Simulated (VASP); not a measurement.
MgTe in VASP 6.6.1, relaxation

INCAR

```
NSW = 40
LREAL = .FALSE.
ISIF = 3
SIGMA = 0.02
NELM = 68
GGA = CA
IBRION = 2
LASPH = .TRUE.
EDIFF = 1E-7
ENCUT = 600
NBANDS = 11
LWAVE = .FALSE.
PREC = Accurate
ISMEAR = -1
PSTRESS = 200
LCHARG = .FALSE.
EDIFFG = -5E-3
```

KPOINTS

```
KPOINTS created by Atomic Simulation Environment
0
Gamma
6 6 6
0 0 0
```

POSCAR

```
Mg Te
 1.0000000000000000
    -0.0000000000000000    2.9879090732892584    2.9879090732892584
     2.9879090732892584   -0.0000000000000000    2.9879090732892584
     2.9879090732892584    2.9879090732892584    0.0000000000000000
 Mg  Te
   1   1
Cartesian
  0.0000000000000000  0.0000000000000000  0.0000000000000000
  2.9879090732892584  2.9879090732892584  2.9879090732892584
```

The recommended LDA PAW datasets give the neutral cell 8 valence electrons.

Command

```
mpirun -np 1 vasp_std
```

How does this run end, and what does it give?

It converged. Results: relaxed cell vector lengths 3.829, 3.829, 3.829 Å; relaxed cell volume 39.69 Å³.

OSZICAR

```
N       E                     dE             d eps       ncg     rms          rms(c)
DAV:   1     0.199053605203E+02    0.19905E+02   -0.35106E+03   352   0.635E+02
DAV:   2    -0.622687931095E+01   -0.26132E+02   -0.25153E+02   429   0.829E+01
DAV:   3    -0.752530767234E+01   -0.12984E+01   -0.12964E+01   447   0.202E+01
DAV:   4    -0.753898207219E+01   -0.13674E-01   -0.13674E-01   405   0.246E+00
DAV:   5    -0.753925993633E+01   -0.27786E-03   -0.27786E-03   434   0.337E-01    0.323E+00
DAV:   6    -0.733596058265E+01    0.20330E+00   -0.30069E-01   382   0.186E+00    0.211E+00
DAV:   7    -0.728832788923E+01    0.47633E-01   -0.18666E-01   394   0.151E+00    0.797E-01
DAV:   8    -0.728589303770E+01    0.24349E-02   -0.84953E-03   382   0.460E-01    0.246E-01
DAV:   9    -0.728581849392E+01    0.74544E-04   -0.47164E-04   403   0.116E-01    0.696E-02
DAV:  10    -0.728581161689E+01    0.68770E-05   -0.32273E-05   400   0.274E-02    0.335E-02
...
DAV:   2    -0.680369726713E+01    0.11579E-04   -0.19803E-05   358   0.221E-02    0.127E-02
DAV:   3    -0.680369386519E+01    0.34019E-05   -0.12132E-05   390   0.136E-02    0.499E-03
DAV:   4    -0.680369382577E+01    0.39421E-07   -0.31932E-07   361   0.345E-03
   6 F= -.18468401E+01 E0= -.18468401E+01  d E =0.185567E-06
       N       E                     dE             d eps       ncg     rms          rms(c)
DAV:   1    -0.680142015587E+01    0.22737E-02   -0.71621E-05   390   0.343E-02    0.112E-02
DAV:   2    -0.680141715102E+01    0.30049E-05   -0.52438E-06   358   0.114E-02    0.574E-03
DAV:   3    -0.680141629260E+01    0.85842E-06   -0.31286E-06   390   0.692E-03    0.268E-03
DAV:   4    -0.680141628276E+01    0.98369E-08   -0.72474E-08   215   0.172E-03
   7 F= -.18468435E+01 E0= -.18468434E+01  d E =-.314802E-05
```

```json
{"ionic step": "1", "ΔH (meV/atom)": "0.0", "volume (Å³)": "53.35", "largest force (eV/Å)": "0.000", "pressure (GPa)": "-3.15", "electronic steps": "13"}
{"ionic step": "2", "ΔH (meV/atom)": "376.6", "volume (Å³)": "28.78", "largest force (eV/Å)": "0.000", "pressure (GPa)": "94.34", "electronic steps": "12"}
{"ionic step": "3", "ΔH (meV/atom)": "-606.8", "volume (Å³)": "40.54", "largest force (eV/Å)": "0.000", "pressure (GPa)": "17.35", "electronic steps": "9"}
{"ionic step": "4", "ΔH (meV/atom)": "-610.1", "volume (Å³)": "39.92", "largest force (eV/Å)": "0.000", "pressure (GPa)": "19.27", "electronic steps": "7"}
{"ionic step": "5", "ΔH (meV/atom)": "-610.3", "volume (Å³)": "39.67", "largest force (eV/Å)": "0.000", "pressure (GPa)": "20.06", "electronic steps": "6"}
{"ionic step": "6", "ΔH (meV/atom)": "-610.3", "volume (Å³)": "39.71", "largest force (eV/Å)": "0.000", "pressure (GPa)": "19.94", "electronic steps": "4"}
{"ionic step": "7", "ΔH (meV/atom)": "-610.3", "volume (Å³)": "39.69", "largest force (eV/Å)": "0.000", "pressure (GPa)": "20.00", "electronic steps": "4"}
```

 The volume moved far on the plane waves of the start cell, so a restart from CONTCAR is due.

On sound settings the LDA relaxation ends at 49.87 Å³.

The VASP run behind this (2 atoms in its input) took 52 s of wall time on one MPI rank of Intel Xeon Platinum 8488C. The host was shared with other jobs.
